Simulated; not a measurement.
Level of theory: DFT PBE, scalar-relativistic, plane waves, PAW. All cells share a 420 eV cutoff and Γ-centred k meshes spaced at most about 0.3 Å⁻¹ (2π included). No spin polarisation.

Each guess is relaxed in cell and atoms at zero pressure, on a coarse mesh first where it starts far from rest and then on a converged one. The steps can't lower the symmetry of the start, but it can rise. Energies are static (0 K, no zero-point motion).

Two unrelaxed guesses for AlB2N3:

Guess 1.

```cif
data_structure
_symmetry_space_group_name_H-M 'C2'
_symmetry_Int_Tables_number 5
_cell_length_a 7.7260
_cell_length_b 4.4569
_cell_length_c 3.8195
_cell_angle_alpha 90.000
_cell_angle_beta 109.702
_cell_angle_gamma 90.000
_cell_volume 123.82
loop_
_atom_site_label
_atom_site_type_symbol
_atom_site_symmetry_multiplicity
_atom_site_Wyckoff_symbol
_atom_site_fract_x
_atom_site_fract_y
_atom_site_fract_z
_atom_site_occupancy
Al1 Al 2 a 0.00000 0.33328 0.00000 1
B1 B 4 c 0.66667 0.33328 0.00000 1
N1 N 2 a 0.00000 0.66668 0.00000 1
N2 N 4 c 0.66666 0.66669 0.00000 1
```

Guess 2.

```cif
data_structure
_symmetry_space_group_name_H-M 'P3m1'
_symmetry_Int_Tables_number 156
_cell_length_a 3.0788
_cell_length_b 3.0788
_cell_length_c 7.5416
_cell_angle_alpha 90.000
_cell_angle_beta 90.000
_cell_angle_gamma 120.000
_cell_volume 61.91
loop_
_atom_site_label
_atom_site_type_symbol
_atom_site_symmetry_multiplicity
_atom_site_Wyckoff_symbol
_atom_site_fract_x
_atom_site_fract_y
_atom_site_fract_z
_atom_site_occupancy
Al1 Al 1 a 0.00000 0.00000 0.33333 1
B1 B 1 b 0.33333 0.66667 0.00000 1
B2 B 1 c 0.66667 0.33333 0.66667 1
N1 N 1 a 0.00000 0.00000 0.08333 1
N2 N 1 c 0.66667 0.33333 0.41667 1
N3 N 1 b 0.33333 0.66667 0.75000 1
```

**Question.** Which guess leads to the lower structure, and by how much?

**Answer.** Guess 1 ends lower, by 106 meV/atom. Guess 1: C2 at 10.3 Å³/atom → C2 at 12.0 Å³/atom; Guess 2: P3m1 at 10.3 Å³/atom → P3m1 at 7.5 Å³/atom. Counting N atoms around Al and B (those within 1.25 times the shortest such distance or 1.15 times the sum of covalent radii; a plus sign parts nearer from farther groups; a slash parts the counts of unlike sites), the end of guess 1 has Al 3, B 3 and the end of guess 2 has Al 4, B 1+3/4. End of guess 1. Conventional cell: a = 8.153 Å, b = 4.695 Å, c = 4.088 Å, β = 113.0°. Al has 3 N at 1.79 Å; B is surrounded by 3 N at 1.47 Å; N on a site of symmetry 2 is surrounded by 2 B at 1.47 Å and 1 Al at 1.79 Å; 1 more site not described. End of guess 2. Conventional cell: a = 2.763 Å, c = 6.805 Å. Al has 3 N at 1.78 Å and 1 N at 1.89 Å; around B on its first site lie 1 N at 1.54 Å and 3 N at 1.68 Å; around N on its first site lie 3 B at 1.68 Å and 1 Al at 1.89 Å; 3 more sites not described.

Cells without such a test can be saddle points. Shaken at random and relaxed again, the end of guess 1 falls into a cell with space group P1 (No. 1), 54 meV/atom lower, so it is a saddle point or a shallow minimum. Neither end is the lowest form computed: that has space group Cm (No. 8) and lies 85 meV/atom below the better end. Weakly bound directions are ill-defined at this level, which has no dispersion term (C2), and this can change margins and order among such cells. Some types were kept out of the candidates beforehand, so the set may lack a known form.
